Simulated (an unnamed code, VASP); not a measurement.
One calculation of BAs, two programs

```
B As
1.0
    -3.29747    3.29747    3.29747
     3.29747   -3.29747    3.29747
     3.29747    3.29747   -3.29747
B As
4 4
Cartesian
  1.0437 1.0437 1.0437
  2.2538 2.2538 -2.2538
  2.2538 -2.2538 2.2538
  -2.2538 2.2538 2.2538
  2.2160 2.2160 2.2160
  1.0814 1.0814 -1.0814
  1.0814 -1.0814 1.0814
  -1.0814 1.0814 1.0814
```

Alike in both runs: functional PBE; k mesh 6 × 6 × 6; occupations gaussian, width 0.02 eV; no spin polarisation.

The unnamed code relaxed the structure, and its values are those at the end. VASP's run is a single point on that final structure, the one shown.

```csv
,VASP,unnamed code
version,VASP 6.6.1,unnamed code
potentials or method,"VASP PAW PBE potentials, release 64 (B, As)","scalar-relativistic, plane waves, PAW"
plane-wave cutoff (eV),520,420
valence electrons in the cell,32,72
```

The unnamed code gave:

| Item | Value |
| --- | --- |
| gap on the k mesh at the Fermi level (eV) | 1.09 |
| least direct gap on the mesh (eV) | 1.09 |
| pressure (GPa) | 0.0 |
| rms of the force components (eV/Å) | 0.004 |

Question: What did VASP give for the same quantities?

Answer: gap on the k mesh at the Fermi level (eV): 1.08; least direct gap on the mesh (eV): 1.08; pressure (GPa): 0.5; rms of the force components (eV/Å): 0.011.

With one functional, cell and mesh, what is left measures potentials, basis and numerics. The two sets of potentials don't hold the same shells in valence.

A k mesh can miss the band edges. PBE gaps usually lie below the measured ones, often by a third to a half.

How long it took:

- unnamed code: 29 s of wall time on 1 thread of an Arm Neoverse V1, started by `dft run input.yaml --threads 1 --pin off --max-ram 2048MiB --backend cpu --events-out ev --progress --plain --runs-dir out`.

Each run was timed once on a shared host, so it is rough. The unnamed code's time covers its whole relaxation, of 3 steps. The unnamed code was a development build.
